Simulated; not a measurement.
The numbers come from plane-wave PAW DFT: PBE, no spin polarisation, 420 eV, 8×8×9 Γ-centred k points, fermi-dirac occupations (width 0.018 eV). Nothing was relaxed.

Computed maps in the lattice plane spanned by a (left to right, 4.95 Å, 15 points from zero) and b (bottom to top, 4.95 Å, 15 points from zero), 120° apart, at height 0.000 along c. The fields are smooth PAW ones with compensation charges, not the true ones near nuclei.

Valence density. Digits on a logarithmic scale: 0 up to 0.03 e/Å³, each further digit a factor of 1.6, 9 from 1.3 e/Å³ up:
```
998655555556899
986556776556899
865579997556888
555799997555666
456999996545555
557999975555555
557999755567765
556776555799975
555555557999975
455554569999965
566655579999755
888865579997556
999865567765568
999865555555689
999854555545899
```

ELF. Ten even steps from '0' (0.00) to '9' (0.99):
```
178412222214871
784111111114877
741123432114788
211249942112444
121399931211111
221499412221112
321343123212212
321221232134312
221112221499412
111111213999312
244421124994211
788741123432114
777841111111148
117841222221487
017721233212771
```

Task: The cell is LaCo$_{5}$. Which atoms lie within 0.2 Å of this plane, and where (fractions of a and b)?

Result: La at (0.00, 0.00), Co at (0.33, 0.67), Co at (0.67, 0.33). The whole cell:
```xyz
6
Lattice="4.9493 0.0000 0.0000 -2.4746 4.2862 0.0000 0.0000 0.0000 3.9977" Properties=species:S:1:pos:R:3 pbc="T T T"
La    0.0000    0.0000    0.0000
Co   -0.0002    2.8576    0.0000
Co    2.4744    1.4286    0.0000
Co    2.4746    0.0000    1.9989
Co    1.2373    2.1431    1.9989
Co   -1.2373    2.1431    1.9989
```

Origin: a known structure type with other elements, at an estimated volume, so it need not be a known compound. Caveats: no spin polarisation, so a magnetic state may lie lower; f levels without a U or exact exchange are poorly placed.

The run behind this (6 atoms in its input) needed 76 s (wall time) on one thread (processor not recorded). The program was a development build.
